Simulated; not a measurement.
Computed with an electronic-structure code (plane waves, PAW, 420 eV cutoff): PBEsol, scalar-relativistic, no spin polarisation, 10×10×10 k-mesh, Gaussian smearing of 0.05 eV; PAW files: the program's generated set soft_2.

The calculation on NaXS2, where X is one element, gave:

| Quantity | Value |
| --- | --- |
| Space group | R-3m (No. 166) |
| Conventional cell | a = 3.849 Å, b = 3.849 Å, c = 19.765 Å, α = 90.00°, β = 90.00°, γ = 120.00° |
| Volume | 21.13 Å³/atom |
| Band gap | 2.08 eV |
| Smallest direct gap | 3.07 eV |
| f electrons (orthogonalised atomic orbitals) | X 13.99 |
| Formation energy from the elements (0 K, uncorrected) | -1.85 eV/atom |
| Bulk modulus (Birch–Murnaghan) | 50 GPa |
| Pressure derivative B0′ | 4.5 |

Sites: Na on 3b, X on 3a, S on 6c.

Q: Which element is X?
A. Lu
B. Yb
C. Tm
D. Ta

A: A. X is Lu, so the compound is NaLuS2.

The start was a prototype's sites filled with these elements; the Crystallography Open Database holds the compound in this structure.

Kohn–Sham gaps of semilocal functionals lie under measured ones, often by a third or more. For elements this heavy, spin–orbit coupling would shift levels and gaps; it isn't included here.

Wall times with 4 atoms in the input, where recorded: PBEsol single point, 22 s; PBEsol fixed-volume relaxation (4 runs), 30 to 32 s each. They ran on 4 threads (processor not recorded). This isn't a like-for-like benchmark. The program was a development build.
